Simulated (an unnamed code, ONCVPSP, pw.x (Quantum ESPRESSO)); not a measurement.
# Ti: does the ONCV potential hold in the solid?

* Element: titanium (Ti)
* Generator: ONCVPSP 4.0.1.1 (patched build)
* Type: optimised norm-conserving Vanderbilt (ONCV)
* Functional: PBE
* Relativity: scalar-relativistic
* Frozen core: [Ne]
* Valence charge: 12
* Reference configuration: 3s2 3p6 3d2 4s2
* Partial waves: 3s+4s: rc 1.95 bohr, ncon 4, nbas 7, qcut 6.2 1/bohr, 2 projectors; 3p: rc 1.75 bohr, ncon 3, nbas 7, qcut 8.6 1/bohr, local; 3d: rc 2.55 bohr, ncon 4, nbas 8, qcut 6.4 1/bohr, 2 projectors, debl 3.8 Ha
* Local potential: the p channel
* Core correction: none

Crystal test: bcc Ti in pw.x 7.5, no spin, 14³ k-points, Fermi–Dirac smearing 0.01 Ry, cutoffs 60/240 Ry. The lattice is a test structure that the element need not adopt, and mesh and smearing are coarse.

pw.x input:

```
&control
  calculation='scf', prefix='x', pseudo_dir='./', outdir='./tmp', tstress=.true., disk_io='low'
/
&system
  ibrav=0, nat=1, ntyp=1, ecutwfc=60, ecutrho=240, nbnd=14,
  occupations='smearing', smearing='fd', degauss=0.01
/
&electrons
  conv_thr=1e-09, mixing_beta=0.4, electron_maxstep=70
/
ATOMIC_SPECIES
Ti 1.0 Ti.UPF
CELL_PARAMETERS angstrom
  -1.63062743 1.63062743 1.63062743
  1.63062743 -1.63062743 1.63062743
  1.63062743 1.63062743 -1.63062743
ATOMIC_POSITIONS crystal
Ti 0.0000 0.0000 0.0000
K_POINTS automatic
14 14 14 0 0 0
```

```bash
pw.x < Ti.scf.in > Ti.scf.out
```

Problem. How does the run end?

Solution. It converges; the pressure is 1.47 GPa against 0.23 GPa from all-electron LAPW.  The log shows:

```
     number of Kohn-Sham states=           14
     kinetic-energy cutoff     =      60.0000  Ry
     charge density cutoff     =     240.0000  Ry
     scf convergence threshold =      1.0E-09
     Exchange-correlation= PBE
     number of k points=   104  Fermi-Dirac smearing, width (Ry)=  0.0100
     iteration #  1     ecut=    60.00 Ry     beta= 0.40
     total energy              =    -115.66175533 Ry
     estimated scf accuracy    <       0.02575359 Ry
     iteration #  2     ecut=    60.00 Ry     beta= 0.40
     total energy              =    -115.66460459 Ry
     estimated scf accuracy    <       0.00110628 Ry
     iteration #  3     ecut=    60.00 Ry     beta= 0.40
     total energy              =    -115.66477143 Ry
     estimated scf accuracy    <       0.00009823 Ry
     iteration #  4     ecut=    60.00 Ry     beta= 0.40
     total energy              =    -115.66477935 Ry
     estimated scf accuracy    <       0.00001038 Ry
     iteration #  5     ecut=    60.00 Ry     beta= 0.40
     total energy              =    -115.66477848 Ry
     estimated scf accuracy    <       0.00000225 Ry
     iteration #  6     ecut=    60.00 Ry     beta= 0.40
     total energy              =    -115.66477889 Ry
     estimated scf accuracy    <       0.00000002 Ry
     iteration #  7     ecut=    60.00 Ry     beta= 0.40
     total energy              =    -115.66477890 Ry
     estimated scf accuracy    <          1.3E-09 Ry
     iteration #  8     ecut=    60.00 Ry     beta= 0.40
     the Fermi energy is    13.3217 ev
!    total energy              =    -115.66477890 Ry
     estimated scf accuracy    <          2.0E-10 Ry
     smearing contrib. (-TS)   =      -0.01036153 Ry
     The total energy is F=E-TS. E is the sum of the following terms:
     one-electron contribution =     -39.93259872 Ry
     hartree contribution      =      23.63434314 Ry
     xc contribution           =     -14.32290725 Ry
     ewald contribution        =     -85.03325453 Ry
     convergence has been achieved in   8 iterations
          total   stress  (Ry/bohr**3)                   (kbar)     P=       14.72
```

One of the runs behind this, made with ONCVPSP, took 4.2 s (wall time) on one thread of Arm Neoverse N1. Command: `oncvpsp.x < Ti.dat > Ti.out`. The host was shared with other jobs.
